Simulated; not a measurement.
**Two states of NiF₂**

```
Ni F
1.0
     4.76173    0.00000    0.00000
     0.00000    4.76173    0.00000
     0.00000    0.00000    3.13013
Ni F
2 4
Direct
  0.00000 0.00000 0.00000
  0.50000 0.50000 0.50000
  0.30400 0.30400 0.00000
  0.69600 0.69600 0.00000
  0.80400 0.19600 0.50000
  0.19600 0.80400 0.50000
```

Level: PBE; 420 eV; 5×5×8 Γ-centred mesh; fermi-dirac occupations (width 0.1 eV); the program, fixed geometry.

State A: Ni1 up, Ni2 up (collinear spin). State B: Ni1 up, Ni2 down (collinear spin).

Problem. Which state is lower, and how do they differ?

Solution. State B is lower by 18.7 meV an atom at zero smearing.

| state | free energy (meV/atom) | largest moment in a small sphere (μB) | net moment (μB/cell) | gap on mesh (eV) | pressure (GPa) | largest force (eV/Å) |
| --- | --- | --- | --- | --- | --- | --- |
| A | 18.5 | 1.68 | 4.00 | 0.78 | -2.4 | 0.06 |
| B | 0.0 | 1.62 | 0.00 | 1.36 | -3.0 | 0.02 |

Origin: a known structure type with other elements, at an estimated volume, so it need not be a known compound. Caveats: gaps of Fe, Co and Ni magnets come out low on these datasets; an odd or shifted mesh can miss the band edges, so this level's true gap may be smaller.

Cost: of two timed runs behind this (inputs of 6 atoms), the shorter took 40 s of wall time and the longer 52 s, on one thread (processor not recorded). The program was a development build.
